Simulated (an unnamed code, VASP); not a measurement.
GaP: VASP beside the unnamed code

```
Ga P
1.0
     2.41212   -2.31067    0.00591
     2.41212    2.31067    0.00591
    -2.02738    0.00000    8.93136
Ga P
4 4
Cartesian
  -0.4763 0.0000 3.2906
  3.2731 0.0000 5.6526
  0.8792 0.0000 1.0599
  1.9176 0.0000 7.8833
  1.9172 0.0000 3.4811
  0.8797 0.0000 5.4621
  3.2628 0.0000 1.2218
  -0.4659 0.0000 7.7213
```

Alike in both runs: functional PBEsol; k mesh 12 × 12 × 6; occupations gaussian, width 0.1 eV; no spin polarisation.

The unnamed code relaxed the structure, and its values are those at the end. VASP's run is a single point on that final structure, the one shown.

|  | VASP | unnamed code |
| --- | --- | --- |
| version | VASP 6.6.1 | unnamed code |
| potentials or method | VASP PAW PBE potentials, release 64 (Ga_d, P) | scalar-relativistic, plane waves, PAW |
| plane-wave cutoff (eV) | 520 | 500 |
| valence electrons in the cell | 72 | 72 |

VASP gave:

| Quantity | Value |
| --- | --- |
| gap on the k mesh at the Fermi level (eV) | none |
| rms of the force components (eV/Å) | 0.007 |

Q: Estimate the unnamed code's values.

A: gap on the k mesh at the Fermi level (eV): none; rms of the force components (eV/Å): 0.002.

A gap of «none» marks a metal or a gap that the smearing closes. The functional is the same, so the differences come from potentials, cutoffs and numerics.

Caveats: the PAW data sets were made with another functional, which shifts forces and pressure a little (VASP).

Run times:

- unnamed code: 151 s of wall time on 4 threads of an Intel Xeon Platinum 8259CL (Skylake/Cascade Lake), started by `dft run input.yaml --threads 4 --pin off --max-ram 10240MiB --backend cpu --events-out ev --progress --plain --runs-dir out`.

Each run was timed once on a shared host, so it is rough. The unnamed code's time covers its whole relaxation, of 7 steps. The unnamed code was a development build. These times show the scale of the cost.
